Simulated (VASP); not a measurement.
# Ni, magnetic anisotropy: which settings are enough?

Ni, P6_3/mmc (no. 194), 2 atoms in the cell. PBE, spin-orbit coupling, magnetic anisotropy; PAW potentials Ni (PBE set). VASP 6.6.1.

Wanted: anisotropy within 0.03 meV per magnetic atom.

U: none; Moments started: parallel.

POSCAR:
```
Ni
1.0
    2.4480228978      0.0000000000      0.0000000000
   -1.2240114489      2.1200500186      0.0000000000
    0.0000000000      0.0000000000      4.0728075700
Ni
2
Direct
    0.6666666667      0.3333333333      0.7500000000
    0.3333333333      0.6666666667      0.2500000000
```

The series start from Method: self-consistent; Symmetry (ISYM): -1; SCF threshold (eV): 1e-7; Cutoff (eV): 430; Smearing: MP 0.1; k-point spacing (1/Å): 0.22. Each series keeps the choices made before it, and each single choice may use up half of a tolerance. Times cover all steps of a run.

## Method

| Method | Anisotropy, largest deviation (meV per magnetic atom) |
|---|---|
| self-consistent | 0.000 |
| fixed density | 0.013 |

Chosen: fixed density; it ran faster than the first row here, though the host's load varied.

## Symmetry (ISYM)

| Symmetry (ISYM) | Anisotropy, largest deviation (meV per magnetic atom) | Time (s) |
|---|---|---|
| -1 | 0.000 | 305 |
| 2 | 0.000 | 72 |

Chosen: 2.

## SCF threshold (eV)

| SCF threshold (eV) | Anisotropy, largest deviation (meV per magnetic atom) |
|---|---|
| 1e-5 | 0.002 |
| 1e-6 | 0.001 |
| 1e-7 | 0.000 |
| 1e-8 (reference) | 0.000 |

Chosen: 1e-5, the loosest value from which every tighter one stays within half of the tolerance.

## Cutoff (eV)

| Cutoff (eV) | Anisotropy, largest deviation (meV per magnetic atom) |
|---|---|
| 300 | 0.014 |
| 360 | 0.011 |
| 430 | 0.001 |
| 520 | 0.005 |
| 600 (reference) | 0.000 |

Chosen: 300.

## Smearing

| Smearing | Anisotropy, largest deviation (meV per magnetic atom) | Time (s) |
|---|---|---|
| MP 0.2 | 0.055 | 39 |
| MP 0.1 | 0.061 | 36 |
| MP 0.05 | 0.019 | 39 |
| tetrahedron (reference) | 0.000 | 39 |

Chosen: tetrahedron; the one before it in the list is off by more than half of the tolerance.

These runs use the 14 × 14 × 8 mesh, and narrower widths need denser meshes.

## k-point spacing (1/Å)

| k-point spacing (1/Å) | Anisotropy, largest deviation (meV per magnetic atom) | Time (s) |
|---|---|---|
| 0.3 | 0.052 | 19 |
| 0.22 | 0.004 | 39 |
| 0.17 | 0.020 | 82 |
| 0.13 | 0.016 | 147 |
| 0.1 (reference) | 0.000 | 420 |

Chosen: 0.1; the next looser run is off by more than half of the tolerance, so convergence isn't shown beyond this value.

A joint check of all choices isn't shown.

## The input

INCAR.step1:
```
SYSTEM = Ni
  ALGO = Normal
  EDIFF = 1E-5
  ENCUT = 300
  GGA = PE
  GGA_COMPAT = .FALSE.
  ISMEAR = -5
  ISPIN = 2
  ISYM = 2
  LASPH = .TRUE.
  LCHARG = .TRUE.
  LMAXMIX = 4
  LORBIT = 11
  LREAL = .FALSE.
  LWAVE = .FALSE.
  MAGMOM = 1.5 1.5
  NBANDS = 18
  NELM = 200
  PREC = Accurate
  SIGMA = 0.05
```

INCAR.step2, as INCAR.step1 but for:
```
- ISPIN = 2
- LCHARG = .TRUE.
- MAGMOM = 1.5 1.5
- NBANDS = 18
+ ICHARG = 11
+ LCHARG = .FALSE.
+ LORBMOM = .TRUE.
+ LSORBIT = .TRUE.
+ MAGMOM = 0 0 1.5 0 0 1.5
+ NBANDS = 36
+ SAXIS = 0 0 1
```

INCAR.step3, as INCAR.step2 but for:
```
- SAXIS = 0 0 1
+ SAXIS = 1 0 0
```

KPOINTS:
```
Automatic mesh
0
Gamma
  30 30 16
  0 0 0
```

Commands (each step's output is kept before the next begins):
```
cat potpaw_PBE.64/Ni/POTCAR > POTCAR
cp INCAR.step1 INCAR
mpirun -np 4 vasp_std > vasp.out
cp INCAR.step2 INCAR
mpirun -np 4 vasp_ncl > vasp.out
cp INCAR.step3 INCAR
mpirun -np 4 vasp_ncl > vasp.out
```

Limits: Only parallel moments were run, and another order may be the real one; the dipole interaction of the moments (shape anisotropy) isn't included; smearing was compared on the starting mesh, so part of its differences there is mesh error.

The chosen input took VASP 6.6.1 420 s on 4 cores (Intel Xeon 6975P-C (Granite Rapids)), a shared host.

## An input that fails: too few bands

VASP's message: The number of bands is not sufficient to hold all electrons. I am sorry, but this calculation does not make sense. If you want to calculate only selected states, you need to set either EFERMI or EREF. EREF specifies around which energy states are supposed to be calculated. I found NBANDS = 16, NELECT = ….

Directions run: 2 becomes 0.

Changes against the starting input:
```
(step 2)
- NELM = 200
- NBANDS = 36
+ NELM = 60
+ NBANDS = 14
```
